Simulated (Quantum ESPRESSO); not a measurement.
Crystal: VAs.

```
V As
1.0
     3.06811    0.00000    0.00000
     0.00000    3.06811    0.00000
     0.00000    0.00000    3.06811
V As
1 1
Direct
  0.00000 0.00000 0.00000
  0.50000 0.50000 0.50000
```

The cell was built by a generator and needn't be a form met in nature.

Base run:

| Item | Value |
| --- | --- |
| Program | Quantum ESPRESSO 7.5 |
| Functional | LDA |
| Potentials or basis | JTH 2.0 LDA |
| Cutoff | 490 eV |
| Density cutoff | 2939 eV |
| k mesh | 9 × 9 × 9 |
| Occupations | fermi-dirac, width 0.05 eV |
| Spin | collinear spin, ferromagnetic start |
| Starting moments | [2.0, 0.0] μB |

Its results: band gap on the k mesh none (metal or under the smearing width); pressure -9.8 GPa; net moment 0.00 μB per cell.

Problem. The run is repeated on the same cell with these changes: potentials or basis from JTH 2.0 LDA to PseudoDojo 0.4.1 SR LDA stringent; cutoff from 490 eV to 1361 eV; density cutoff from 2939 eV to 5442 eV; valence electrons from 28 to 36. What comes out?

Solution. Band gap on the k mesh none (metal or under the smearing width); pressure -10.4 GPa; net moment 0.00 μB per cell.

Caveats: the cutoff is low for these files, which shifts pressure and relaxed volume (some runs).

Timing: of two timed runs behind this (LDA band structure; inputs of 2 atoms), the shorter took 68 s of wall time and the longer 4.2 min, on one thread of Arm Neoverse V1. The hosts were shared with other jobs.
